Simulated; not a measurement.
# The perfect (7,0) SiC nanotube

Aim: is the (7,0) SiC nanotube a metal or a semiconductor?

Calculated with an electronic-structure code; DFT PBE, plane waves, PAW; relaxation of a wire's period, in the first sound run; inputs show where later runs differ.

### 1. The starting structure

The cell holds 28 atoms: 14 Si and 14 C. Its edges and angles: a = 13.708 Å, b = 13.535 Å, c = 5.370 Å, α = 90.0°, β = 90.0°, γ = 90.0°. Vacuum lies along a and b. The structure's axis is c.

### 2. Relaxing the period

Band widths follow the bond lengths, so the wire is relaxed first. The atoms and the third cell vector are free; the box across stays fixed as vacuum. A Fermi-Dirac smearing is set since the result may be a metal. The pressure printed is a third of the stress's trace over the whole box, vacuum included; only the stress along the axis is relaxed.

Input file input.yaml:

```yaml
crystal:
  lattice:
    - [13.708, 0.0, 0.0]
    - [0.0, 13.535, 0.0]
    - [0.0, 0.0, 5.37]
  atoms:
    - { symbol: Si, position: [0.272983733, 0.610723447, 0.0] }
    - { symbol: Si, position: [0.272983733, 0.389272807, 0.0] }
    - { symbol: Si, position: [0.443935761, 0.748795662, 0.0] }
    - { symbol: Si, position: [0.443935761, 0.251200591, 0.0] }
    - { symbol: Si, position: [0.657109454, 0.699518259, 0.0] }
    - { symbol: Si, position: [0.657109454, 0.300477994, 0.0] }
    - { symbol: Si, position: [0.751980673, 0.499998127, 0.0] }
    - { symbol: C, position: [0.272983733, 0.610723447, 0.333333333] }
    - { symbol: C, position: [0.272983733, 0.389272807, 0.333333333] }
    - { symbol: C, position: [0.443935761, 0.748795662, 0.333333333] }
    - { symbol: C, position: [0.443935761, 0.251200591, 0.333333333] }
    - { symbol: C, position: [0.657109454, 0.699518259, 0.333333333] }
    - { symbol: C, position: [0.657109454, 0.300477994, 0.333333333] }
    - { symbol: C, position: [0.751980673, 0.499998127, 0.333333333] }
    - { symbol: Si, position: [0.248030347, 0.499998127, 0.5] }
    - { symbol: Si, position: [0.342901566, 0.699518259, 0.5] }
    - { symbol: Si, position: [0.342901566, 0.300477994, 0.5] }
    - { symbol: Si, position: [0.556075258, 0.748795662, 0.5] }
    - { symbol: Si, position: [0.556075258, 0.251200591, 0.5] }
    - { symbol: Si, position: [0.727027287, 0.610723447, 0.5] }
    - { symbol: Si, position: [0.727027287, 0.389272807, 0.5] }
    - { symbol: C, position: [0.248030347, 0.499998127, 0.833333333] }
    - { symbol: C, position: [0.342901566, 0.699518259, 0.833333333] }
    - { symbol: C, position: [0.342901566, 0.300477994, 0.833333333] }
    - { symbol: C, position: [0.556075258, 0.748795662, 0.833333333] }
    - { symbol: C, position: [0.556075258, 0.251200591, 0.833333333] }
    - { symbol: C, position: [0.727027287, 0.610723447, 0.833333333] }
    - { symbol: C, position: [0.727027287, 0.389272807, 0.833333333] }
kpoints:
  mp_grid: { grid: [1, 1, 15] }
scf:
  occupations: { method: fermi_dirac, width: 0.05 }
hamiltonian:
  xc: pbe
relax:
  cell: { fix: [a, b, alpha, beta, gamma] }
  max_steps: 45
  f_tol: 0.03
```

Run with:

```bash
$ dft run input.yaml --threads 4 --pin off --max-ram 16384MiB --backend cpu --events-out ev --progress --plain --runs-dir out
```

Numbers of over 12 decimals in the logs are rounded to 6 here.

The program printed:

```text
Engine: dft, aarch64-unknown-linux-gnu
Pseudopotentials: kind: paw
Pseudopotential: Si, paw, valence charge 4, recommended cutoff 420 eV (normal), Si.paw
Pseudopotential: C, paw, valence charge 4, recommended cutoff 420 eV (normal), C.paw
Functional definition: PBE
  parameter kappa = 0.804
  parameter beta = 0.066725
  exchange = pbe_x(kappa = kappa, mu = beta*pi^2/3)
  correlation = pbe_c(beta = beta)
Crystal: 28 atoms, lattice volume = 996.338 Å³
Basis set: ecut = 420 eV, 19437 PW (Γ), exchange–correlation on 192×192×72 points (8 copies of the dense FFT grid, shifted against one another)
Bands: 84, of which v1, the nominal top of the filled ones, is band 56 counted from 1 (55 counted from 0)
Symmetry: 4 space group operations
Space group: Pmc21 (ITA 26), of the structure as read, at distance tolerance 1.0e-4 Å
k-points: 8 of 15 (time reversal used)
Non-local potential: Si, projectors of the file, l = 0: 2, l = 1: 2, l = 2: 2
Non-local potential: C, projectors of the file, l = 0: 2, l = 1: 2, l = 2: 1
PAW form: soft (Blöchl's): semilocal exchange-correlation on the pseudo side does not see the compensation charge
PAW one-centre angular grid: Si, 110 points (default); XC on 64 Gauss nodes
PAW one-centre angular grid: C, 110 points (default); XC on 64 Gauss nodes
Initial density: superposition of atomic densities (neutral atoms: chi_scale 0, normalization atom), corrected by the library's trained network
Initial wavefunctions: pseudopotential atomic-orbital guess
Functional: x = pbe(κ = 0.804, μ = 0.219515), c = pbe(β = 0.066725)
SCF iter   1: F=—  HF=-12401.884275 eV  |F-HF|=—  |Δ(HF+E_count)|=         —  Δρ=2.20e-3  dr2=3.69e-2  ethr=1.77e-3  ⟨swp⟩=10.6  Hψ=4347  notcnv=0  defer=56
preconditioner: auto → Resta (q_TF=auto, 1.895 Å⁻¹)  ε∞=2.6  [insulator: Δε(μ)=1.103 eV  Ē_g=9.815 eV  σ=0.050 eV  W_gap=1.00  n_scr=126 (ndim 8)  ℏωp=12.4 eV  f_vac=0.508  D(μ)=0.00/eV (n_scr^D=0)  ε∞_Penn≈2.6  vacuum switching on, ρ_ref=7.0e-3 e/Å³]
SCF iter   2: F=—  HF=-12401.900477 eV  |F-HF|=—  |Δ(HF+E_count)|=   1.62e-2  Δρ=1.17e-3  dr2=9.06e-3  ethr=3.30e-5  ⟨swp⟩=2.1  Hψ=1286  notcnv=0  defer=149
SCF iter   3: F=—  HF=-12401.910174 eV  |F-HF|=—  |Δ(HF+E_count)|=   9.70e-3  Δρ=2.85e-4  dr2=2.19e-3  ethr=8.09e-6  ⟨swp⟩=2.0  Hψ=883  notcnv=0  defer=149
SCF iter   4: F=—  HF=-12401.910294 eV  |F-HF|=—  |Δ(HF+E_count)|=   1.20e-4  Δρ=7.26e-5  dr2=1.11e-4  ethr=1.96e-6  ⟨swp⟩=2.0  Hψ=799  notcnv=0  defer=149
SCF iter   5: F=—  HF=-12401.910315 eV  |F-HF|=—  |Δ(HF+E_count)|=   2.04e-5  Δρ=6.09e-5  dr2=5.22e-5  ethr=9.95e-8  ⟨swp⟩=2.0  Hψ=958  notcnv=0  defer=149
SCF iter   6: F=—  HF=-12401.911288 eV  |F-HF|=—  |Δ(HF+E_count)|=   9.73e-4  Δρ=1.18e-5  dr2=2.31e-6  ethr=4.66e-8  ⟨swp⟩=2.0  Hψ=930  notcnv=0  defer=149
SCF iter   7: F=—  HF=-12401.911288 eV  |F-HF|=—  |Δ(HF+E_count)|=   4.14e-7  Δρ=8.03e-6  dr2=9.90e-7  ethr=2.06e-9  ⟨swp⟩=2.0  Hψ=952  notcnv=0  defer=149
SCF iter   8: F=-12401.911288 eV  HF=-12401.911288 eV  |F-HF|=2.83e-9  |Δ(HF+E_count)|=   1.79e-7  Δρ=1.72e-6  dr2=3.46e-8  ethr=8.93e-11  ⟨swp⟩=3.8  Hψ=2518  notcnv=0
SCF 1 converged in 8 iterations: F = -12401.911288 eV  dr2 = 3.46e-8
  greatest PAW one-centre occupation: 0.654 electrons in one spin orbital (limit 2), on the C atom at site 13 (counted from 0), in its partial waves of l = 0
relax step   1: F+E_penalty+E_count = -12401.91128826 eV  Δ(F+E_penalty+E_count) = +0.000e0 eV  max|allowed force component| = 8.231e-1 eV/Å  Δτ_max = 0.0000 Å  P = +0.919 GPa  Ω = 996.338 Å³  fix = [a, b, alpha, beta, gamma]  reactions: a +1.428, b +1.431 GPa  (8 SCF iters, dr2 threshold 1.00e-7 eV, accepted)
Crystal: 28 atoms, lattice volume = 992.370 Å³
Basis set: ecut = 420 eV, 19357 PW (Γ), exchange–correlation on 192×192×72 points (8 copies of the dense FFT grid, shifted against one another)
Initial density: handed on by an earlier stage of this run
Initial wavefunctions: those handed on with the density
iter 1 solved again at ethr=1.65e-3 eV; its pass at ethr=3.10e-3 eV (dr2=1.84e0 eV) is discarded
SCF iter   1: F=—  HF=-12403.054095 eV  |F-HF|=—  |Δ(HF+E_count)|=         —  Δρ=9.21e-3  dr2=1.85e0  ethr=1.65e-3  ⟨swp⟩=3.6  Hψ=3135  notcnv=0
preconditioner: auto → Resta (q_TF=auto, 1.897 Å⁻¹)  ε∞=2.6  [insulator: Δε(μ)=1.223 eV  Ē_g=9.852 eV  σ=0.050 eV  W_gap=1.00  n_scr=126 (ndim 8)  ℏωp=12.5 eV  f_vac=0.502  D(μ)=0.00/eV (n_scr^D=0)  ε∞_Penn≈2.6  vacuum switching on, ρ_ref=7.0e-3 e/Å³]
SCF iter   2: F=—  HF=-12402.573546 eV  |F-HF|=—  |Δ(HF+E_count)|=   4.81e-1  Δρ=2.93e-3  dr2=4.35e-2  ethr=1.65e-3  ⟨swp⟩=3.8  Hψ=1377  notcnv=0
SCF iter   3: F=—  HF=-12402.562716 eV  |F-HF|=—  |Δ(HF+E_count)|=   1.08e-2  Δρ=1.14e-3  dr2=6.19e-3  ethr=3.88e-5  ⟨swp⟩=2.4  Hψ=1255  notcnv=0  defer=17
SCF iter   4: F=—  HF=-12402.562254 eV  |F-HF|=—  |Δ(HF+E_count)|=   4.62e-4  Δρ=2.98e-4  dr2=8.00e-4  ethr=5.52e-6  ⟨swp⟩=2.0  Hψ=1059  notcnv=0  defer=16
SCF iter   5: F=—  HF=-12402.562971 eV  |F-HF|=—  |Δ(HF+E_count)|=   7.17e-4  Δρ=7.81e-5  dr2=3.69e-5  ethr=7.14e-7  ⟨swp⟩=2.0  Hψ=1056  notcnv=0  defer=16
SCF iter   6: F=—  HF=-12402.562987 eV  |F-HF|=—  |Δ(HF+E_count)|=   1.54e-5  Δρ=1.97e-5  dr2=7.27e-6  ethr=2.50e-9  ⟨swp⟩=5.0  Hψ=2478  notcnv=0
SCF iter   7: F=-12402.562985 eV  HF=-12402.562986 eV  |F-HF|=6.25e-7  |Δ(HF+E_count)|=   1.23e-6  Δρ=8.21e-6  dr2=1.20e-6  ethr=2.50e-9  ⟨swp⟩=5.0  Hψ=2204  notcnv=0
SCF 2 converged in 7 iterations: F = -12402.562985 eV  dr2 = 1.20e-6
  greatest PAW one-centre occupation: 0.652 electrons in one spin orbital (limit 2), on the C atom at site 23 (counted from 0), in its partial waves of l = 0
relax step   2: F+E_penalty+E_count = -12402.56298498 eV  Δ(F+E_penalty+E_count) = -6.517e-1 eV  max|allowed force component| = 1.056e-1 eV/Å  Δτ_max = 0.0932 Å  P = +0.084 GPa  Ω = 992.370 Å³  energy of the carried Pulay correction = +1.938e-3 eV  fix = [a, b, alpha, beta, gamma]  reactions: a +0.312, b +0.316 GPa  (7 SCF iters, dr2 threshold 2.80e-6 eV, accepted)
Crystal: 28 atoms, lattice volume = 989.776 Å³
Basis set: ecut = 420 eV, 19281 PW (Γ), exchange–correlation on 192×192×72 points (8 copies of the dense FFT grid, shifted against one another)
iter 1 solved again at ethr=3.08e-5 eV; its pass at ethr=3.10e-3 eV (dr2=3.45e-2 eV) is discarded
SCF iter   1: F=—  HF=-12402.584548 eV  |F-HF|=—  |Δ(HF+E_count)|=         —  Δρ=1.61e-3  dr2=4.20e-2  ethr=3.08e-5  ⟨swp⟩=2.6  Hψ=2639  notcnv=0
[...]
SCF iter   6: F=—  HF=-12402.573861 eV  |F-HF|=—  |Δ(HF+E_count)|=   2.14e-6  Δρ=9.74e-6  dr2=2.31e-6  ethr=6.23e-10  ⟨swp⟩=5.2  Hψ=2438  notcnv=0
SCF iter   7: F=-12402.573861 eV  HF=-12402.573861 eV  |F-HF|=2.63e-8  |Δ(HF+E_count)|=   3.97e-7  Δρ=2.76e-6  dr2=7.12e-8  ethr=6.23e-10  ⟨swp⟩=3.2  Hψ=2465  notcnv=0
SCF 3 converged in 7 iterations: F = -12402.573861 eV  dr2 = 7.12e-8
relax step   3: F+E_penalty+E_count = -12402.57386078 eV  Δ(F+E_penalty+E_count) = -1.088e-2 eV  max|allowed force component| = 2.894e-2 eV/Å  Δτ_max = 0.0153 Å  P = -0.011 GPa  Ω = 989.776 Å³  energy of the carried Pulay correction = +3.209e-3 eV  fix = [a, b, alpha, beta, gamma]  reactions: a -0.014, b -0.008 GPa  (7 SCF iters, dr2 threshold 6.98e-7 eV, accepted)
Initial wavefunctions: pseudopotential atomic-orbital guess (no wavefunctions were taken with the density)
iter 1 solved again at ethr=2.58e-7 eV; its pass at ethr=3.10e-3 eV (dr2=2.89e-4 eV) is discarded
SCF iter   1: F=—  HF=-12402.569953 eV  |F-HF|=—  |Δ(HF+E_count)|=         —  Δρ=1.84e-5  dr2=5.53e-7  ethr=2.58e-7  ⟨swp⟩=7.6  Hψ=7087  notcnv=0  defer=1
preconditioner: auto → Resta (q_TF=auto, 1.897 Å⁻¹)  ε∞=2.6  [insulator: Δε(μ)=1.195 eV  Ē_g=9.890 eV  σ=0.050 eV  W_gap=1.00  n_scr=126 (ndim 8)  ℏωp=12.5 eV  f_vac=0.502  D(μ)=0.00/eV (n_scr^D=0)  ε∞_Penn≈2.6  vacuum switching on, ρ_ref=7.1e-3 e/Å³]
SCF iter   2: F=—  HF=-12402.570826 eV  |F-HF|=—  |Δ(HF+E_count)|=   8.73e-4  Δρ=9.25e-6  dr2=1.45e-7  ethr=4.94e-10  ⟨swp⟩=3.1  Hψ=1655  notcnv=0  defer=1
SCF iter   3: F=—  HF=-12402.570826 eV  |F-HF|=—  |Δ(HF+E_count)|=   3.65e-7  Δρ=3.86e-6  dr2=2.32e-8  ethr=1.30e-10  ⟨swp⟩=2.4  Hψ=1096  notcnv=0  defer=1
SCF iter   4: F=—  HF=-12402.570826 eV  |F-HF|=—  |Δ(HF+E_count)|=   8.07e-8  Δρ=3.05e-7  dr2=9.28e-10  ethr=2.07e-11  ⟨swp⟩=2.0  Hψ=1038  notcnv=0  defer=1
SCF iter   5: F=-12402.570826 eV  HF=-12402.570826 eV  |F-HF|=2.18e-11  |Δ(HF+E_count)|=  2.44e-10  Δρ=1.48e-7  dr2=2.26e-10  ethr=1.00e-12  ⟨swp⟩=5.0  Hψ=2325  notcnv=0
SCF 4 converged in 5 iterations: F = -12402.570826 eV  dr2 = 2.26e-10
relax step   4: F+E_penalty+E_count = -12402.57082643 eV  Δ(F+E_penalty+E_count) = +3.034e-3 eV  max|allowed force component| = 2.903e-2 eV/Å  Δτ_max = 0.0000 Å  P = -0.015 GPa  Ω = 989.776 Å³  fix = [a, b, alpha, beta, gamma]  reactions: a -0.016, b -0.010 GPa  stress off target by 1.87e-2 GPa on what of the cell is left free  SCF on the basis re-selected at this cell (its energy is not comparable with the rows above)  (5 SCF iters)
basis re-selected at this cell: Δ(F+E_penalty+E_count) = +3.034e-3 eV, ΔP = -0.004 GPa vs the last step (what re-selecting the basis moved, of the pressure what is left beyond the Pulay correction that the steps carried, after the strain that the cell walked since its last selection, with what the two solves' SCF thresholds leave and, on support functions, any second-order correction that the steps lacked; it is no m [...]
SCF converged after 5 iterations
Free energy (F): -12402.570826 eV
Harris-Foulkes:  -12402.570826 eV  (|F-HF|=2.18e-11)
Internal energy: -12402.570823 eV  (E = F + TS)
E sigma→0 (E₀):  -12402.570825 eV
Entropy (-TS):   -0.000003 eV (-0.000 meV/atom)
Fermi energy:    -0.232931 eV
--- Per-component energies (eV) ---
  E_band       = -724.183465
  E_kinetic    = 1839.827514
  E_local      = -13602.000441  (includes V_loc(G=0)·N_el)
  E_nonlocal   = 736.034487
  E_hartree    = 5959.192633
  E_xc         = -1447.722296
  E_vxc        = -1489.675826  (∫ρ·V_xc dr)
  E_paw        = -8567.506288  (= ΣΔE_a)
  E_vpaw       = -126.754600  (= ΣTr[D̂ρ^β])
  E_aug_tail   = 0.000203  (compensation charges beyond the density's cutoff)
  E_ewald      = 2679.603365
  E_smearing   = -0.000003  (= −TS)
  E_closure    = -0.000000  (closes the sum)
  Σ components = -12402.570826   (vs F -12402.570826, Δ=0.00e0)
--- Forces (eV/Å), atoms counted from 1 ---
  atom   1  Si     0.00148183    -0.00101063     0.02882906
  atom   2  Si     0.00148183     0.00101063     0.02882906
  atom   3  Si     0.00037422    -0.00147422     0.02816146
  atom   4  Si     0.00037422     0.00147422     0.02816146
  atom   5  Si    -0.00103312    -0.00200460     0.02837932
  atom   6  Si    -0.00103312     0.00200460     0.02837932
  atom   7  Si    -0.00158020     0.00000000     0.02882485
  atom   8  C      0.00063184     0.00055052    -0.02873127
  atom   9  C      0.00063184    -0.00055052    -0.02873127
  atom  10  C      0.00052445    -0.00067758    -0.02809045
  atom  11  C      0.00052445     0.00067758    -0.02809045
  atom  12  C     -0.00096808     0.00009385    -0.02844299
  atom  13  C     -0.00096808    -0.00009385    -0.02844299
  atom  14  C     -0.00003246     0.00000000    -0.02902848
  atom  15  Si     0.00158020     0.00000000     0.02882485
  atom  16  Si     0.00103312    -0.00200460     0.02837932
  atom  17  Si     0.00103312     0.00200460     0.02837932
  atom  18  Si    -0.00037422    -0.00147422     0.02816146
  atom  19  Si    -0.00037422     0.00147422     0.02816146
  atom  20  Si    -0.00148183    -0.00101063     0.02882906
  atom  21  Si    -0.00148183     0.00101063     0.02882906
  atom  22  C      0.00003246     0.00000000    -0.02902848
  atom  23  C      0.00096808     0.00009385    -0.02844299
  atom  24  C      0.00096808    -0.00009385    -0.02844299
  atom  25  C     -0.00052445    -0.00067758    -0.02809045
  atom  26  C     -0.00052445     0.00067758    -0.02809045
  atom  27  C     -0.00063184     0.00055052    -0.02873127
  atom  28  C     -0.00063184    -0.00055052    -0.02873127
  max |Σ_I F_I| component: 1.33e-5 eV/Å
--- Stress (GPa, compression-positive) ---
       -0.015608       0.000000       0.000000
        0.000000      -0.010252       0.000000
        0.000000       0.000000      -0.018681
  P = ⅓ Tr σ = -0.0148 GPa (-0.148 kbar)
--- Relaxed structure (3 steps of the walk, 3 accepted, 1 SCFs on fresh bases) ---
  F+E_penalty+E_count = -12402.57082643 eV   max|allowed force component| = 2.903e-2 eV/Å   (the final SCF, on the basis selected at the relaxed cell)
  cell:  # Å, volume = 989.7764 Å³
    - [13.708, 0.0, 0.0]
    - [0.0, 13.535, 0.0]
    - [0.0, 0.0, 5.334636]
  atoms:
    - { symbol: Si, position: [0.273844, 0.610244, -0.000524771] }
    - { symbol: Si, position: [0.273844, 0.389756, -0.000524771] }
    - { symbol: Si, position: [0.444171, 0.747633, -0.000534764] }
    - { symbol: Si, position: [0.444171, 0.252367, -0.000534764] }
    - { symbol: Si, position: [0.656470, 0.698616, -0.000544672] }
    - { symbol: Si, position: [0.656470, 0.301384, -0.000544672] }
    - { symbol: Si, position: [0.751036, 0.5, -0.000532954] }
    - { symbol: C, position: [0.265888, 0.614134, 0.333874] }
    - { symbol: C, position: [0.265888, 0.385866, 0.333874] }
    - { symbol: C, position: [0.442203, 0.756353, 0.333861] }
    - { symbol: C, position: [0.442203, 0.243647, 0.333861] }
    - { symbol: C, position: [0.661959, 0.705595, 0.333864] }
    - { symbol: C, position: [0.661959, 0.294405, 0.333864] }
    - { symbol: C, position: [0.759894, 0.5, 0.333876] }
    - { symbol: Si, position: [0.248964, 0.5, 0.499467] }
    - { symbol: Si, position: [0.343530, 0.698616, 0.499455] }
    - { symbol: Si, position: [0.343530, 0.301384, 0.499455] }
    - { symbol: Si, position: [0.555829, 0.747633, 0.499465] }
    - { symbol: Si, position: [0.555829, 0.252367, 0.499465] }
    - { symbol: Si, position: [0.726156, 0.610244, 0.499475] }
    - { symbol: Si, position: [0.726156, 0.389756, 0.499475] }
    - { symbol: C, position: [0.240106, 0.5, 0.833876] }
    - { symbol: C, position: [0.338041, 0.705595, 0.833864] }
    - { symbol: C, position: [0.338041, 0.294405, 0.833864] }
    - { symbol: C, position: [0.557797, 0.756353, 0.833861] }
    - { symbol: C, position: [0.557797, 0.243647, 0.833861] }
    - { symbol: C, position: [0.734112, 0.614134, 0.833874] }
    - { symbol: C, position: [0.734112, 0.385866, 0.833874] }
```

It took 93 s on 4 threads of Arm Neoverse V1, shared host; peak memory 2 GiB; 5.8 min of CPU time.

The steps of the relaxation:

| step | energy less that of the first step (eV) | largest force component (eV/Å) | pressure (GPa) | volume (Å³) |
| --- | --- | --- | --- | --- |
| 1 | 0.0000 | 0.8231 | 0.92 | 996.34 |
| 2 | -0.6517 | 0.1056 | 0.08 | 992.37 |
| 3 | -0.6626 | 0.0289 | -0.01 | 989.78 |
| 4* | -0.6595 | 0.0290 | -0.01 | 989.78 |

Relaxation steps marked * repeat the geometry before them on a plane-wave basis chosen anew for their cell, so energy and pressure can jump there.

The run keeps the 4 symmetry operations that it works with, so distortions that break them were not tested.

```csv
cell as run,before,after,change
c (Å),5.370,5.335,-0.7 %
```

The atoms that moved most (Å, along periodic axes as changes of fractional coordinates times the final cell, across vacuum about the mean position):

| atom | dx | dy | dz | length |
| --- | --- | --- | --- | --- |
| C22 | -0.109 | 0.000 | 0.003 | 0.109 |
| C14 | 0.109 | 0.000 | 0.003 | 0.109 |
| C9 | -0.097 | -0.046 | 0.003 | 0.108 |
| C8 | -0.097 | 0.046 | 0.003 | 0.108 |
| C28 | 0.097 | -0.046 | 0.003 | 0.108 |
| C27 | 0.097 | 0.046 | 0.003 | 0.108 |
| C23 | -0.067 | 0.082 | 0.003 | 0.106 |
| C12 | 0.067 | 0.082 | 0.003 | 0.106 |

This step gave:

```yaml
cell_length_along_the_wire: 5.335 Å
```

The cell's length comes to 5.335 Å with spin left out.

[end of part 1 of 3]

[Logs are printed without paths, hosts, clocks, repeated set-up lines and the standing remarks that a program may print on its own settings, such as how far it seeks lower states.]

[Hosts, paths, dates, database ids (printed as entryN), source tags and the programs' standing remarks are cut or masked in the printed files.]
